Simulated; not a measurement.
**Cd started on a Ga site in spinel MgGa2O4, 14 atoms, charge 0**

A calculation with the program (PAW, plane waves); the settings stand in the input.

The input as it was run:

```yaml
crystal:
  lattice:
    - [0.000000, 4.179984, 4.179984]
    - [4.179984, 0.000000, 4.179984]
    - [4.179984, 4.179984, 0.000000]
  atoms:
    - { symbol: Mg, position: [0.122043, 0.138401, 0.111609] }
    - { symbol: Mg, position: [0.862310, 0.862135, 0.900056] }
    - { symbol: Cd, position: [0.507958, 0.524498, 0.475403], spin: 0.143 }
    - { symbol: Ga, position: [0.482106, 0.502647, 0.999993] }
    - { symbol: Ga, position: [0.485830, 0.999677, 0.496267] }
    - { symbol: Ga, position: [0.965907, 0.513880, 0.475671] }
    - { symbol: O, position: [0.250028, 0.247156, 0.252385] }
    - { symbol: O, position: [0.256441, 0.256859, 0.684338], spin: 0.143 }
    - { symbol: O, position: [0.261249, 0.686009, 0.271887], spin: 0.143 }
    - { symbol: O, position: [0.724969, 0.285315, 0.239282], spin: 0.143 }
    - { symbol: O, position: [0.759483, 0.746134, 0.270732], spin: 0.143 }
    - { symbol: O, position: [0.734607, 0.745431, 0.739738] }
    - { symbol: O, position: [0.740863, 0.323153, 0.723408], spin: 0.143 }
    - { symbol: O, position: [0.266775, 0.740617, 0.706055], spin: 0.143 }
kpoints:
  mp_grid: { grid: [2, 2, 1] }
hamiltonian:
  xc: pbesol
  dispersion: d3bj
magnetization:
  spin_polarized: true
scf:
  occupations: { method: fermi_dirac, width: 0.01 }
  max_iter: 4
output:
  forces: true
  eigenvalues: true
  stress: true
```

Command:

```sh
dft run in.yaml --threads 8 --pin off --max-ram 13300MiB --runs-dir r --events-out ev --progress --plain
```

The end of the output:

```
PAW one-centre angular grid: Ga, 590 points (default); XC on 64 Gauss nodes
PAW one-centre angular grid: O, 110 points (default); XC on 64 Gauss nodes
Initial density: superposition of atomic densities (chi_scale 0.1, normalization cell, long waves kept (reshape's long-wave potential 0.06 eV rms))
Starting moments: Σ|m| = 1.001 μB on 7 of 14 sites
Initial wavefunctions: pseudopotential atomic-orbital guess
Functional: x = pbesol(κ = 0.804, μ = 0.12345679012345678), c = pbesol(β = 0.046)
SCF iter   1: F=—  HF=-27731.311837 eV  |F-HF|=—  |Δ(HF+E_count)|=         —  Δρ=5.18e-2 (↑5.01e-2 ↓5.18e-2)  dr2=9.51e0  dr2_m=1.48e-1  M=0.977 μB ∫|m|=1.054 μB  β_m=0.30  ethr=3.10e-3  ⟨swp⟩=6.0  Hψ=2240  notcnv=0  defer=4
preconditioner: auto → Resta (q_TF=auto, 2.665 Å⁻¹)  ε∞=4.1  [insulator: Δε(μ)=0.067 eV  Ē_g=17.745 eV  σ=0.010 eV  W_gap=0.93  n_scr=58 (ndim 8)  ℏωp=31.2 eV  f_vac=0.000  D(μ)=2.25/eV (n_scr^D=14)  ε∞_Penn≈4.1]
spin=Collinear: Resta preconditioning applied to the charge; magnetization (m = ρ↑ − ρ↓) channel mixes plain (no charge-response kernel on spin).
SCF iter   2: F=—  HF=-27729.375074 eV  |F-HF|=—  |Δ(HF+E_count)|=    1.94e0  Δρ=3.25e-2 (↑3.25e-2 ↓3.24e-2)  dr2=3.77e0  dr2_m=8.53e-2  M=1.000 μB ∫|m|=1.085 μB  β_m=0.30  ethr=3.10e-3  ⟨swp⟩=7.2  Hψ=4969  notcnv=0
SCF iter   3: F=—  HF=-27728.423126 eV  |F-HF|=—  |Δ(HF+E_count)|=   9.52e-1  Δρ=1.43e-2 (↑1.20e-2 ↓1.43e-2)  dr2=4.60e-1  dr2_m=5.84e-2  M=1.000 μB ∫|m|=1.097 μB  β_m=0.30  ethr=2.97e-3  ⟨swp⟩=7.5  Hψ=4516  notcnv=0
SCF iter   4: F=—  HF=-27728.358114 eV  |F-HF|=—  |Δ(HF+E_count)|=   6.50e-2  Δρ=6.25e-3 (↑5.17e-3 ↓6.25e-3)  dr2=6.28e-2  dr2_m=3.06e-2  M=1.000 μB ∫|m|=1.100 μB  β_m=0.30  ethr=3.62e-4  ⟨swp⟩=6.2  Hψ=4118  notcnv=0
Error: did not converge after 4 iterations: dr2 = 6.28e-2 (threshold 1.00e-7), under the density mixer `msr1`, which `scf.mixing.algorithm: auto` chose by the deck's other keys (type `scf.mixing.algorithm: msr1` to keep it); raise `scf.max_iter`, which need not help a stalled SCF, or adjust the mixing (`scf.mixing`) or, under a smearing, its width (`scf.occupations.width`, in either direction: ano
```

The calculation stopped without meeting its thresholds.

Timing: the PBEsol single point behind this (14 atoms in its input) lasted 0.7 s of wall time on 8 threads of Intel Xeon 6975P-C. The host was shared, and the program was a development build.
